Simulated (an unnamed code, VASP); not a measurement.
# Two plane-wave programs on Si

INCAR

```
SYSTEM = Si
  PREC = Accurate
  ENCUT = 600
  EDIFF = 1E-7
  ISMEAR = 0
  SIGMA = 0.1
  LREAL = .False.
  LASPH = .True.
  NELM = 80
  ALGO = Normal
  ISIF = 3
  LWAVE = .False.
  LCHARG = .False.
  GGA = PE
  IBRION = 2
  NSW = 90
  EDIFFG = -0.04
```

The input KPOINTS:

```
Automatic mesh
0
Gamma
  6 6 4
  0 0 0
```

Contents of POSCAR:

```
Si
1.0
    5.1095887600      0.0000000000      0.0000000000
   -2.5547943800      4.4250336700      0.0000000000
    0.0000000000      0.0000000000      4.8373859500
Si
6
Direct
    0.2340405300      0.4680810500      0.2500000000
    0.5319189500      0.7659594700      0.5833333300
    0.2340405300      0.7659594700      0.9166666700
    0.7659594700      0.5319189500      0.7500000000
    0.4680810500      0.2340405300      0.0833333300
    0.7659594700      0.2340405300      0.4166666700
```

Input for the unnamed code:

```yaml
crystal:
  lattice:
    - [5.10958876, 0.0, 0.0]
    - [-2.55479438, 4.42503367, 0.0]
    - [0.0, 0.0, 4.83738595]
  atoms:
    - { symbol: Si, position: [0.23404053, 0.46808105, 0.25] }
    - { symbol: Si, position: [0.53191895, 0.76595947, 0.58333333] }
    - { symbol: Si, position: [0.23404053, 0.76595947, 0.91666667] }
    - { symbol: Si, position: [0.76595947, 0.53191895, 0.75] }
    - { symbol: Si, position: [0.46808105, 0.23404053, 0.08333333] }
    - { symbol: Si, position: [0.76595947, 0.23404053, 0.41666667] }
basis:
  ecutwfc: 420
kpoints:
  mp_grid: { grid: [6, 6, 4] }
hamiltonian:
  xc: pbe
scf:
  occupations: { method: gaussian, width: 0.1 }
  lower_state_search: "off"
output:
  forces: true
  stress: true
  eigenvalues: true
relax:
  adjacent_minimum: "off"
  f_tol: 0.04
  max_steps: 70
  cell: { stress_tol: 0.4 }
```

Alike in both runs: task relaxation of cell and atoms; functional PBE; k mesh 6 × 6 × 4; occupations gaussian, width 0.1 eV; no spin polarisation.

|  | VASP | unnamed code |
| --- | --- | --- |
| version | VASP 6.6.1 | unnamed code |
| potentials or method | VASP PAW PBE potentials, release 64 (Si) | scalar-relativistic, plane waves, PAW |
| plane-wave cutoff (eV) | 600 | 420 |
| valence electrons in the cell | 24 | 24 |

|  | VASP | unnamed code | unnamed code less VASP |
| --- | --- | --- | --- |
| gap on the k mesh at the Fermi level, each at its own relaxed structure (eV) | 1.58 | 1.58 | 0.000 |
| relaxed volume (Å³/atom) | 22.13 | 22.17 | +0.040 |
| relaxed cell length with the largest relative difference (Å) | 5.470 | 5.476 | +0.0061 |
| energy change over the relaxation (meV/atom) | -261 | -263 | -2.0 |

Caveats: the volume moved by over 15 % (VASP). A k mesh can miss the band edges. As with any semilocal functional, this PBE gap is likely too small.

Time and hardware:

- unnamed code: 22 s of wall time on 1 thread of an Arm Neoverse V2, started by `dft run input.yaml --threads 1 --pin off --max-ram 2560MiB --backend cpu --events-out ev --progress --plain --runs-dir out`.

Each time is that of a single run on a host shared with other jobs, which can slow it. The unnamed code's time covers its whole relaxation, of 6 steps. The unnamed code was a development build. These times show the scale of the cost.
